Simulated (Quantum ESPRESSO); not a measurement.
# KF (Carobbiite): modes at Γ and the response to a field, part 4 of 5

Which modes does KF (Carobbiite) have at the zone centre?

Quantum ESPRESSO 7.5; DFT PBE, scalar-relativistic, plane waves, GBRV ultrasoft pseudopotentials.

So far. Step 6 (Modes with the sum rule): The rule moves no optical mode by more than 0.1 cm⁻¹. Step 8 (The LO-TO splitting (1 0 0)): The field moves one mode, from 167 to 302 cm⁻¹; the others stay.

### 10. Zone-centre response, volume × 0.94

It starts from a fresh copy of the ground state of step 9.

Input file ph.in:

```
phonons
 &inputph
    prefix='x',
    outdir='./tmp',
    fildyn='s.dyn',
    tr2_ph=1.0d-18,
    epsil=.true.,
 /
0.000000000000 0.000000000000 0.000000000000
```

Launch:

```bash
$ OMP_NUM_THREADS=1 mpirun -n 4 ph.x -nk 4 -in ph.in > ph.out
```

What it wrote:

```text
[banners, grids, parts of the stress and lines that vanish by symmetry left out]
[banner, memory and clock lines left out]
Program PHONON v.7.5

     ./tmp/x.save/

     IMPORTANT: XC functional enforced from input :
     Exchange-correlation= PBE
                           (   1   4   3   4   0   0   0)
     Any further DFT definition will be discarded
     Please, verify this is what you really want

     G-vector sticks info

     Reading collected, re-writing distributed wavefunctions in ./tmp/

     Number and degeneracy of irreps per q-point
       N         xq(1)         xq(2)         xq(3)   N irreps
       1   0.000000000   0.000000000   0.000000000       2
        3   3

     Calculation of q =    0.0000000   0.0000000   0.0000000

     phonons

     bravais-lattice index     =            0
     lattice parameter (alat)  =       7.0849  a.u.
     unit-cell volume          =     251.4695 (a.u.)^3
     number of atoms/cell      =            2
     number of atomic types    =            2
     kinetic-energy cut-off    =      55.0000  Ry
     charge density cut-off    =     440.0000  Ry
     convergence threshold     =      1.0E-18
     beta                      =       0.7000
     number of iterations used =            4
     Exchange-correlation= PBE
                           (   1   4   3   4   0   0   0)

     celldm(1)=    7.08490  celldm(2)=    0.00000  celldm(3)=    0.00000
     celldm(4)=    0.00000  celldm(5)=    0.00000  celldm(6)=    0.00000

     crystal axes: (cart. coord. in units of alat)
               a(1) = ( -0.7071  0.0000  0.7071 )
               a(2) = (  0.0000  0.7071  0.7071 )
               a(3) = ( -0.7071  0.7071  0.0000 )

     reciprocal axes: (cart. coord. in units 2 pi/alat)
               b(1) = ( -0.7071 -0.7071  0.7071 )
               b(2) = (  0.7071  0.7071  0.7071 )
               b(3) = ( -0.7071  0.7071 -0.7071 )

     Atoms inside the unit cell:

     Cartesian axes

     site n.  atom      mass           positions (alat units)
        1  K      39.0983   tau(    1) = (    0.00000    0.00000    0.00000  )
        2  F      18.9984   tau(    2) = (   -0.70711    0.70711    0.70711  )

     Computing dynamical matrix for
                    q = (   0.0000000   0.0000000   0.0000000 )

     49 Sym.Ops. (with q -> -q+G )

     G cutoff =  559.4481  (  39189 G-vectors)     FFT grid: ( 48, 48, 48)
     G cutoff =  279.7240  (  13803 G-vectors)  smooth grid: ( 36, 36, 36)
     number of k points=    29
                       cart. coord. in units 2pi/alat
        k(    1) = (   0.0000000   0.0000000   0.0000000), wk =   0.0039062
        k(    2) = (  -0.0883883   0.0883883  -0.0883883), wk =   0.0312500
        k(    3) = (  -0.1767767   0.1767767  -0.1767767), wk =   0.0312500
        [... further k-points left out ...]

     PseudoPot. # 1 for K  read from file:
     ./pseudo/K.upf
     Pseudo is Ultrasoft + core correction, Zval =  9.0
     Using radial grid of  841 points,  6 beta functions with:
                l(1) =   0
                l(2) =   0
                l(3) =   1
                l(4) =   1
                l(5) =   2
                l(6) =   2
     Q(r) pseudized with  6 coefficients,  rinner =    1.500   1.500   1.500
                                                       1.500   1.500

     PseudoPot. # 2 for F  read from file:
     ./pseudo/F.upf
     Pseudo is Ultrasoft, Zval =  7.0
     Using radial grid of  799 points,  4 beta functions with:
                l(1) =   0
                l(2) =   0
                l(3) =   1
                l(4) =   1
     Q(r) pseudized with  8 coefficients,  rinner =    0.950   0.950   0.950

     Mode symmetry, O_h (m-3m)  point group:

     Electric field:
     Dielectric constant
     Born effective charges as d Force / d E

     Atomic displacements:
     There are    2 irreducible representations

     Representation     1      3 modes -  To be done

     Representation     2      3 modes -  To be done

     Alpha used in Ewald sum =   2.8000

     Electric Fields Calculation

      iter #   1   av.it.:   6.9
      thresh= 1.000E-02 alpha_mix =  0.700 |ddv_scf|^2 =  2.653E-08

      iter #   2   av.it.:  12.2
      thresh= 1.629E-05 alpha_mix =  0.700 |ddv_scf|^2 =  3.335E-09

      iter #   3   av.it.:  12.0
      thresh= 5.775E-06 alpha_mix =  0.700 |ddv_scf|^2 =  2.437E-10

      iter #   4   av.it.:  11.5
      thresh= 1.561E-06 alpha_mix =  0.700 |ddv_scf|^2 =  1.953E-12

      iter #   5   av.it.:  11.5
      thresh= 1.398E-07 alpha_mix =  0.700 |ddv_scf|^2 =  1.713E-14

      iter #   6   av.it.:  12.3
      thresh= 1.309E-08 alpha_mix =  0.700 |ddv_scf|^2 =  1.746E-16

      iter #   7   av.it.:  12.1
      thresh= 1.321E-09 alpha_mix =  0.700 |ddv_scf|^2 =  4.974E-18

      iter #   8   av.it.:  12.4
      thresh= 2.230E-10 alpha_mix =  0.700 |ddv_scf|^2 =  7.779E-20

     End of electric fields calculation

          Dielectric constant in cartesian axis

          (       1.996053727      -0.000000000      -0.000000000 )
          (      -0.000000000       1.996053727       0.000000000 )
          (      -0.000000000      -0.000000000       1.996053727 )

          Effective charges (d Force / dE) in cartesian axis without acoustic sum rule applied (asr)

           atom    1  K     Mean Z*:        1.13998
      Ex  (        1.13998        0.00000       -0.00000 )
      Ey  (        0.00000        1.13998        0.00000 )
      Ez  (       -0.00000        0.00000        1.13998 )
           atom    2  F     Mean Z*:       -1.13772
      Ex  (       -1.13772        0.00000        0.00000 )
      Ey  (        0.00000       -1.13772        0.00000 )
      Ez  (        0.00000       -0.00000       -1.13772 )

          Effective charges Sum: Mean:        0.00226
              0.00226        0.00000        0.00000
              0.00000        0.00226        0.00000
              0.00000        0.00000        0.00226

          Effective charges (d Force / dE) in cartesian axis with asr applied:
           atom    1  K     Mean Z*:        1.13885
      E*x (        1.13885       -0.00000       -0.00000 )
      E*y (       -0.00000        1.13885        0.00000 )
      E*z (       -0.00000        0.00000        1.13885 )
           atom    2  F     Mean Z*:       -1.13885
      E*x (       -1.13885        0.00000        0.00000 )
      E*y (        0.00000       -1.13885       -0.00000 )
      E*z (        0.00000       -0.00000       -1.13885 )

     Representation #   1 modes #   1   2   3

     Self-consistent Calculation

      iter #   1   av.it.:   6.9
      thresh= 1.000E-02 alpha_mix =  0.700 |ddv_scf|^2 =  5.197E-07

      iter #   2   av.it.:  12.5
      thresh= 7.209E-05 alpha_mix =  0.700 |ddv_scf|^2 =  2.623E-09

      iter #   3   av.it.:  13.2
      thresh= 5.121E-06 alpha_mix =  0.700 |ddv_scf|^2 =  2.909E-10

      iter #   4   av.it.:  12.6
      thresh= 1.706E-06 alpha_mix =  0.700 |ddv_scf|^2 =  6.142E-12

      iter #   5   av.it.:  12.2
      thresh= 2.478E-07 alpha_mix =  0.700 |ddv_scf|^2 =  2.664E-14

      iter #   6   av.it.:  12.5
      thresh= 1.632E-08 alpha_mix =  0.700 |ddv_scf|^2 =  1.648E-16

[...]
End of self-consistent calculation

     Convergence has been achieved

     Representation #   2 modes #   4   5   6

     Self-consistent Calculation

[...]
iter #   2   av.it.:  12.8
      thresh= 7.074E-05 alpha_mix =  0.700 |ddv_scf|^2 =  5.254E-08

      iter #   3   av.it.:  12.5
      thresh= 2.292E-05 alpha_mix =  0.700 |ddv_scf|^2 =  1.576E-10

      iter #   4   av.it.:  12.4
      thresh= 1.256E-06 alpha_mix =  0.700 |ddv_scf|^2 =  5.117E-13

      iter #   5   av.it.:  11.9
      thresh= 7.153E-08 alpha_mix =  0.700 |ddv_scf|^2 =  9.552E-15

      iter #   6   av.it.:  11.8
      thresh= 9.773E-09 alpha_mix =  0.700 |ddv_scf|^2 =  1.111E-16

      iter #   7   av.it.:  12.7
      thresh= 1.054E-09 alpha_mix =  0.700 |ddv_scf|^2 =  1.175E-18

      iter #   8   av.it.:  12.2
      thresh= 1.084E-10 alpha_mix =  0.700 |ddv_scf|^2 =  7.701E-20

     End of self-consistent calculation

     Convergence has been achieved

     Number of q in the star =    1
     List of q in the star:
          1   0.000000000   0.000000000   0.000000000

          Dielectric constant in cartesian axis

          (       1.996053727      -0.000000000      -0.000000000 )
          (      -0.000000000       1.996053727       0.000000000 )
          (      -0.000000000      -0.000000000       1.996053727 )

          Effective charges (d Force / dE) in cartesian axis without acoustic sum rule applied (asr)

           atom    1  K     Mean Z*:        1.13998
      Ex  (        1.13998        0.00000       -0.00000 )
      Ey  (        0.00000        1.13998        0.00000 )
      Ez  (       -0.00000        0.00000        1.13998 )
           atom    2  F     Mean Z*:       -1.13772
      Ex  (       -1.13772        0.00000        0.00000 )
      Ey  (        0.00000       -1.13772        0.00000 )
      Ez  (        0.00000       -0.00000       -1.13772 )

          Effective charges Sum: Mean:        0.00226
              0.00226        0.00000        0.00000
              0.00000        0.00226        0.00000
              0.00000        0.00000        0.00226

          Effective charges (d Force / dE) in cartesian axis with asr applied:
           atom    1  K     Mean Z*:        1.13885
      E*x (        1.13885       -0.00000       -0.00000 )
      E*y (       -0.00000        1.13885        0.00000 )
      E*z (       -0.00000        0.00000        1.13885 )
           atom    2  F     Mean Z*:       -1.13885
      E*x (       -1.13885        0.00000        0.00000 )
      E*y (        0.00000       -1.13885       -0.00000 )
      E*z (        0.00000       -0.00000       -1.13885 )

     Diagonalizing the dynamical matrix

     q = (    0.000000000   0.000000000   0.000000000 )

 **************************************************************************
     freq (    1) =      -0.062961 [THz] =      -2.100138 [cm-1]
     freq (    2) =      -0.062961 [THz] =      -2.100138 [cm-1]
     freq (    3) =      -0.062961 [THz] =      -2.100138 [cm-1]
     freq (    4) =       5.834930 [THz] =     194.632303 [cm-1]
     freq (    5) =       5.834930 [THz] =     194.632303 [cm-1]
     freq (    6) =       5.834930 [THz] =     194.632303 [cm-1]
 **************************************************************************

     Mode symmetry, O_h (m-3m)  point group:

     freq (   1-   3) =         -2.1  [cm-1]   --> T_1u G_15  G_4- I
     freq (   4-   6) =        194.6  [cm-1]   --> T_1u G_15  G_4- I
```

Wall time 73 s (4 MPI ranks of Arm Neoverse V2, shared host); 4.9 min of CPU time.

Numbers from this step:

```yaml
miss_of_the_charge_sum_rule: 0.002260 e
largest_acoustic_frequency_at_the_zone_centre_before_the_sum_rule: -2.1 cm⁻¹
highest_optical_zone_centre_mode_no_lo_to_term: 194.6 cm⁻¹
lowest_optical_zone_centre_mode: 194.6 cm⁻¹
mean_high_frequency_dielectric_constant: 1.996
largest_born_charge_in_size_third_of_the_trace: 1.14 e
```

Born charge (rows field, columns displacement), before the sum rule (e), principal values of the symmetric part by kind of site:

```csv
atom,atoms with these values,low,middle,high,mean
K1,1,1.14,1.14,1.14,1.14
F2,1,-1.14,-1.14,-1.14,-1.14
```

In full for K1:

```
1.14 0.00 0.00
0.00 1.14 0.00
0.00 0.00 1.14
```

High-frequency dielectric tensor:

```
2.00 0.00 0.00
0.00 2.00 0.00
0.00 0.00 2.00
```

The highest optical mode without the LO-TO term lies at 194.6 cm⁻¹.

### 11. Ground state, volume × 0.97

Input file scf.in:

```
 &control
    calculation='scf',
    prefix='x',
    outdir='./tmp',
    pseudo_dir='./pseudo',
    tprnfor=.true.,
    tstress=.true.,
 /
 &system
    ibrav=0,
    nat=2,
    ntyp=2,
    ecutwfc=55.0,
    ecutrho=440.0,
    occupations='fixed',
    nbnd=10,
 /
 &electrons
    conv_thr=1.0d-12,
    mixing_beta=0.7,
    electron_maxstep=100,
 /
ATOMIC_SPECIES
 K      39.0983  K.upf
 F      18.9984  F.upf
CELL_PARAMETERS angstrom
    -2.678967991    0.000000000    2.678967991
     0.000000000    2.678967991    2.678967991
    -2.678967991    2.678967991    0.000000000
ATOMIC_POSITIONS crystal
 K      0.000000000   0.000000000   0.000000000
 F      0.500000000   0.500000000   0.500000000
K_POINTS automatic
 8 8 8 0 0 0
```

Launch:

```bash
$ OMP_NUM_THREADS=1 mpirun -n 4 pw.x -nk 4 -in scf.in > scf.out
```

What it wrote:

```text
[banners, grids, parts of the stress and lines that vanish by symmetry left out]
[banner, memory and clock lines left out]
Program PWSCF v.7.5

[...]
kinetic-energy cutoff     =      55.0000  Ry
     charge density cutoff     =     440.0000  Ry
     scf convergence threshold =      1.0E-12
[...]
Exchange-correlation=  SLA  PW   PBX  PBC
                           (   1   4   3   4   0   0   0)
[...]
48 Sym. Ops., with inversion, found
[...]
number of k points=    29
[...]
End of self-consistent calculation
[...]
highest occupied, lowest unoccupied level (ev):     1.4546    7.5889
!    total energy              =    -105.84880277 Ry
[...]
convergence has been achieved in  16 iterations
[...]
atom    1 type  1   force =    -0.00000000    0.00000000   -0.00000000
     atom    2 type  2   force =     0.00000000   -0.00000000    0.00000000
     Total force =     0.000000     Total SCF correction =     0.000000
[...]
total   stress  (Ry/bohr**3)                   (kbar)     P=       10.50
[...]
XML data file, charge density, pseudopotentials, collected wavefunctions
```

Run time: 6.6 s. Hardware: 4 MPI ranks; 26 s of CPU time.

Numbers from this step:

```yaml
volume_per_atom: 19.23 Å³
pressure: 1.05 GPa
gap_on_the_k_mesh: 6.134 eV
```

### 12. Zone-centre response, volume × 0.97

It starts from a fresh copy of the ground state of step 11.

ph.in is that of step 10.

Launch:

```bash
$ OMP_NUM_THREADS=1 mpirun -n 4 ph.x -nk 4 -in ph.in > ph.out
```

What it wrote:

```text
[banners, grids, parts of the stress and lines that vanish by symmetry left out]
[banner, memory and clock lines left out]
Program PHONON v.7.5

[...]
Exchange-correlation= PBE
                           (   1   4   3   4   0   0   0)
[...]
kinetic-energy cut-off    =      55.0000  Ry
     charge density cut-off    =     440.0000  Ry
     convergence threshold     =      1.0E-18
[...]
Exchange-correlation= PBE
                           (   1   4   3   4   0   0   0)
[...]
q = (   0.0000000   0.0000000   0.0000000 )
     49 Sym.Ops. (with q -> -q+G )
     G cutoff =  571.2888  (  40533 G-vectors)     FFT grid: ( 48, 48, 48)
     G cutoff =  285.6444  (  14331 G-vectors)  smooth grid: ( 36, 36, 36)
     number of k points=    29
[...]
Mode symmetry, O_h (m-3m)  point group:
[...]
Dielectric constant
[...]
End of electric fields calculation
          Dielectric constant in cartesian axis
[...]
Ey  (       -0.00000        1.13627        0.00000 )
      Ez  (       -0.00000        0.00000        1.13627 )
           atom    2  F     Mean Z*:       -1.13402
      Ex  (       -1.13402        0.00000       -0.00000 )
      Ey  (        0.00000       -1.13402        0.00000 )
      Ez  (       -0.00000        0.00000       -1.13402 )
          Effective charges Sum: Mean:        0.00225
[...]
Effective charges (d Force / dE) in cartesian axis with asr applied:
           atom    1  K     Mean Z*:        1.13515
[...]
atom    2  F     Mean Z*:       -1.13515
[...]
q = (    0.000000000   0.000000000   0.000000000 )
[...]
freq (    1) =      -0.064486 [THz] =      -2.151025 [cm-1]
     freq (    2) =      -0.064486 [THz] =      -2.151025 [cm-1]
     freq (    3) =      -0.064486 [THz] =      -2.151025 [cm-1]
     freq (    4) =       5.405450 [THz] =     180.306397 [cm-1]
     freq (    5) =       5.405450 [THz] =     180.306397 [cm-1]
     freq (    6) =       5.405450 [THz] =     180.306397 [cm-1]
[...]
Mode symmetry, O_h (m-3m)  point group:
     freq (   1-   3) =         -2.2  [cm-1]   --> T_1u G_15  G_4- I
     freq (   4-   6) =        180.3  [cm-1]   --> T_1u G_15  G_4- I
```

The job ended after 74 s (4 MPI ranks; 4.9 min of CPU time).

Read from the output:

```
miss of the charge sum rule                                       : 0.002250 e
largest acoustic frequency at the zone centre before the sum rule : -2.15 cm⁻¹
highest optical zone-centre mode (no LO-TO term)                  : 180.3 cm⁻¹
lowest optical zone-centre mode                                   : 180.3 cm⁻¹
mean high-frequency dielectric constant                           : 1.975
largest Born charge in size (third of the trace)                  : 1.136 e
```

Born charge (rows field, columns displacement), before the sum rule (e), principal values of the symmetric part by kind of site:

```
atom  atoms with these values    low  middle   high   mean
  K1                        1   1.14    1.14   1.14   1.14
  F2                        1  -1.13   -1.13  -1.13  -1.13
```

In full for K1:

```
1.14 0.00 0.00
0.00 1.14 0.00
0.00 0.00 1.14
```

The highest optical mode without the LO-TO term lies at 180.3 cm⁻¹, -14.3 from the run before.

### 13. Self-consistent run for the response, volume × 1.03

scf.in: that of step 11 with these lines changed.

```diff
@@ -26,5 +26,5 @@
 CELL_PARAMETERS angstrom
-    -2.678967991    0.000000000    2.678967991
-     0.000000000    2.678967991    2.678967991
-    -2.678967991    2.678967991    0.000000000
+    -2.733103141    0.000000000    2.733103141
+     0.000000000    2.733103141    2.733103141
+    -2.733103141    2.733103141    0.000000000
 ATOMIC_POSITIONS crystal
```

Launch:

```bash
$ OMP_NUM_THREADS=1 mpirun -n 4 pw.x -nk 4 -in scf.in > scf.out
```

What it wrote:

```text
[banners, grids, parts of the stress and lines that vanish by symmetry left out]
[banner, memory and clock lines left out]
Program PWSCF v.7.5

[...]
kinetic-energy cutoff     =      55.0000  Ry
     charge density cutoff     =     440.0000  Ry
     scf convergence threshold =      1.0E-12
[...]
Exchange-correlation=  SLA  PW   PBX  PBC
                           (   1   4   3   4   0   0   0)
[...]
48 Sym. Ops., with inversion, found
[...]
number of k points=    29
[...]
c_bands:  1 eigenvalues not converged
[...]
End of self-consistent calculation
[...]
highest occupied, lowest unoccupied level (ev):     1.0563    6.8889
!    total energy              =    -105.84896664 Ry
[...]
convergence has been achieved in  26 iterations
[...]
atom    1 type  1   force =     0.00000000    0.00000000    0.00000000
     atom    2 type  2   force =     0.00000000    0.00000000    0.00000000
     Total force =     0.000000     Total SCF correction =     0.000000
[...]
total   stress  (Ry/bohr**3)                   (kbar)     P=       -7.33
[...]
XML data file, charge density, pseudopotentials, collected wavefunctions
```

It took 9.4 s on 4 MPI ranks; 37 s of CPU time.

Read from the output:

```yaml
volume_per_atom: 20.42 Å³
pressure: -0.733 GPa
gap_on_the_k_mesh: 5.833 eV
```

[end of part 4 of 5]

[Host names and launcher messages were left out of these logs when they were recorded.]

[Logs are printed without paths, hosts, clocks, repeated set-up lines and the standing remarks that a program may print on its own settings, such as how far it seeks lower states.]

[Hosts, paths, dates, database ids (printed as entryN), source tags and the programs' standing remarks are cut or masked in the printed files.]
